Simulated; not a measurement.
## Levels of theory for AlBP2 (ordering on zincblende)

All numbers come from a PAW code. All values are calculated for a non-magnetic cell, which may be hypothetical.

Structure: AlBP2 as one 8-atom ordering (Pmn2_1) on the zincblende lattice, at its r2SCAN minimum. It is orthorhombic, Pmn2_1 (No. 31); conventional cell a = 3.494 Å, b = 7.196 Å, c = 5.008 Å, 15.74 Å³ an atom. B is surrounded by 4 P at 1.99–2.08 Å; P is surrounded by 3 B at 2.00–2.08 Å and 1 Al at 2.37 Å; Al is surrounded by 4 P at 2.30–2.37 Å; P is surrounded by 1 B at 1.99 Å and 3 Al at 2.30–2.35 Å.

```
CELL_PARAMETERS angstrom
3.49435 0.00000 0.00000
0.00000 7.19627 0.00000
0.00000 0.00000 5.00756
ATOMIC_POSITIONS crystal
B 0.00000 0.60269 0.00765
P 0.50000 0.59797 0.78406
B 0.50000 0.39731 0.50765
P 0.00000 0.40203 0.28406
Al 0.00000 0.13664 0.00263
P 0.50000 0.15783 0.70566
Al 0.50000 0.86336 0.50263
P 0.00000 0.84217 0.20566
```

Relaxed lattice by functional, symmetry kept:

| functional | k mesh | a (Å) | b (Å) | c (Å) | volume (Å³/atom) |
| --- | --- | --- | --- | --- | --- |
| PBE | 8×4×6 | 3.499 | 7.226 | 5.021 | 15.87 |
| r2SCAN | 6×4×6 | 3.494 | 7.196 | 5.008 | 15.74 |

Band edges at fixed r2SCAN geometry:
```tsv
level	k mesh	gap (eV)	kind	edges	least direct gap (eV)	rough cost
PBE	8×4×6	0.54	direct	Γ	0.54	25 core-seconds
r2SCAN	8×4×6	0.80	direct	Γ	0.80	40 core-seconds
HSE06	4×2×4	1.22	direct	Γ	1.22	2.7 core-minutes
PBE0	4×2×4	1.91	direct	Γ	1.91	2.6 core-minutes
```
PBE: smearing of 0.02 eV; the others have fixed occupations.
Wave cutoffs: 420 eV, 500 eV (r2SCAN).
Costs come from shared machines and give only the order; PBE's includes the band path. The runs had 4 threads of Intel(R) Xeon(R) Platinum 8488C (Sapphire Rapids), on a shared host.

With HSE06 the gap is 1.22 eV and direct, at Γ.

r2SCAN covers 39 % of the step from PBE to HSE06, while HSE06 needs about 4 times r2SCAN's rough cost (on a coarser mesh). Among these functionals the gap stays direct.

r2SCAN (ground state on 6×4×4): The electronic dielectric tensor ε∞ is 8.73, 9.14 and 8.73 along x, y and z. Born charges, averaged over directions: B +0.43, P -1.82 to -0.68, Al +2.08 e.
